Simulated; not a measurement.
# Ta2O5: the cost of one run

Program: an electronic-structure code. Level of theory: DFT PBE, plane waves, PAW, scalar-relativistic, no spin polarisation. These are calculated values, not measurements.

### Step 1. The system as given

The cell holds 7 atoms (O5Ta2): a = 3.580 Å, b = 3.632 Å, c = 5.855 Å, α = 75.66°, β = 76.80°, γ = 83.27°.

Structure file:

```cif
data_structure
_symmetry_space_group_name_H-M 'P 1'
_symmetry_Int_Tables_number 1
_cell_length_a 3.5801
_cell_length_b 3.6319
_cell_length_c 5.8554
_cell_angle_alpha 75.657
_cell_angle_beta 76.798
_cell_angle_gamma 83.272
_cell_volume 71.66
loop_
_atom_site_label
_atom_site_type_symbol
_atom_site_fract_x
_atom_site_fract_y
_atom_site_fract_z
_atom_site_occupancy
Ta1 Ta 0.21161 0.21842 0.72730 1
Ta2 Ta 0.78277 0.78455 0.26864 1
O1 O 0.36004 0.02770 0.06378 1
O2 O 0.98157 0.64635 0.93069 1
O3 O 0.77500 0.40940 0.67680 1
O4 O 0.59551 0.22590 0.32520 1
O5 O 0.20169 0.80491 0.50175 1
```

### Step 2. Molecular dynamics

File input.yaml:

```yaml
crystal:
  lattice:
    - [2.67759992, 2.37636471, 0.02055932]
    - [2.71249477, -2.4151663, -0.01066803]
    - [1.87538806, -0.05052825, -5.54669192]
  atoms:
    - { symbol: Ta, position: [0.21160871, 0.21842102, 0.72730152] }
    - { symbol: Ta, position: [0.78277059, 0.78455358, 0.26864352] }
    - { symbol: O, position: [0.36003579, 0.02769733, 0.06378316] }
    - { symbol: O, position: [0.98156859, 0.64635367, 0.93068838] }
    - { symbol: O, position: [0.77500336, 0.4094028, 0.67679708] }
    - { symbol: O, position: [0.59550581, 0.225904, 0.32519626] }
    - { symbol: O, position: [0.20169078, 0.80490957, 0.50175342] }
kpoints:
  mp_grid: { grid: [4, 4, 3] }
magnetization:
  spin_polarized: false
scf:
  occupations: { method: cold, width: 0.15 }
hamiltonian:
  pseudopotentials: { kind: paw }
  xc: pbe
basis:
  ecutwfc: 420
md:
  timestep: 1.0
  n_steps: 40
  ensemble: nve
  temperature: 2000.0
  initial_velocities: maxwell_boltzmann
  seed: 363722
```

Launch:

```bash
dft run input.yaml --threads 2 --pin off --max-ram 2560MiB --backend cpu --events-out ev --progress --plain --runs-dir out
```

What time and memory should one allow on 2 threads of Intel Xeon Platinum 8375C at 2.90GHz (Ice Lake), shared host?

About 60 s, with a peak of 0.4 GiB.
